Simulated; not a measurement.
# Zr3N4: Zr-91 nuclear quadrupole resonance

Cell: a structure deposited in the COD whose atoms were relaxed with PBE, the cell held.

Space group I-43d (No. 220); a = 6.7400 Å.

| site | Wyckoff | site symmetry | x | y | z |
| --- | --- | --- | --- | --- | --- |
| Zr | 12a | -4.. | 0.3750 | 0.0000 | 0.2500 |
| N | 16c | .3. | 0.0687 | 0.0687 | 0.0687 |

One atom of each set is listed; the run and its k-mesh use a cell of 14 atoms with edges of 5.84, 5.84, 5.84 Å.

Level of theory: DFT, r2SCAN, plane waves and PAW, scalar-relativistic, 500 eV cutoff, Γ-centred 6×6×6 k-points, Fermi–Dirac smearing 0.02 eV.

Zr-91: I = 5/2, Q = -176.0 mb (year-2017 value). Static lattice, zero field.

(1) Predict the zero-field Zr-91 lines of each site.

Answers

(1) For I = 5/2 and η = 0 the lines are 3|C_Q|/20 and twice that; η pulls their ratio below 2.

```
site  atoms  V_zz (10²¹ V/m²)  C_Q (MHz)     η  line frequencies (MHz)
  Zr      6             10.11      -43.0  0.00              6.45, 12.9
```

An axis of threefold or higher order runs through Zr, so V_zz lies along it and η is zero.

Without spin–orbit coupling (the program notes it for Zr) the gradients can shift by some per cent, and by up to a factor of two, as the program warns.

The run took 19 s of wall time (19 s of CPU time) and 0.84 GiB at its peak, on 1 thread of Intel Xeon 6975P-C (Granite Rapids) (x86_64; 32 cores open to the job, memory cap 2.5 GiB, no GPU), a shared host with a load of 0.3 a core.
